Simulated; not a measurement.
**TiPbO3: reading a single point**

```
CELL_PARAMETERS angstrom
3.94695 -0.00560 -0.00478
-0.00560 3.95113 0.00337
-0.00506 0.00357 4.16846
ATOMIC_POSITIONS crystal
O 0.50507 0.00388 0.60673
O 0.99663 0.49996 0.61504
O 0.49944 0.50197 0.13556
Pb 0.99895 0.99827 0.00043
Ti 0.49705 0.50054 0.52600
```

The numbers come from plane-wave PAW DFT: r2SCAN, with U_eff = 6.8 eV on Ti d, U_eff = 2.07 eV on O p (all-electron-ortho-atomic projectors), collinear spin, 500 eV, 5×5×4 (shifted by 0.5, 0, 0.5 steps) k points, fermi-dirac occupations (width 0.1 eV). Nothing was relaxed.

The state carries no moments; the state need not be the lowest.

(1) What is the band gap?

(2) What does the stress say?

(3) Describe some of the short contacts.

(4) Where is the largest force?

Origin: a strained cell with displaced atoms, so it need not be a known compound. Caveats: the input typed no starting moments; an odd or shifted mesh can miss the band edges, so this level's true gap may be smaller; no spin-orbit coupling, which can shift this gap by tenths of an eV; atoms or cell far from equilibrium.

Answers

(1) The gap on the k mesh is 4.20 eV; the mesh may miss the band edges, so the true gap of this level can be smaller.

(2) The pressure is 5.9 GPa (compression positive), so with the atoms held at these fractions the cell would first expand; the forces are large, so a full relaxation may end otherwise. The principal stresses -1.3, -0.6, 19.4 GPa differ, so its shape would change too.

(3) O–Ti at 1.63 Å: least valence density 1.75 e/Å³ and ELF 0.42 there. Pb–O at 2.54 Å: least valence density 0.28 e/Å³ and ELF 0.14 there, a closed-shell (ionic or weak) contact. Both are smooth PAW fields, read partly inside the augmentation spheres.

(4) The largest is on O3: 5.33 eV/Å, components (-0.01, 0.04, -5.33). It makes 179° with the line to a nearest neighbour, Ti5 at 1.63 Å, pointing away from it.

Time and hardware: the run behind this (5 atoms in its input) took 2 min on one thread (processor not recorded). The program was a development build.
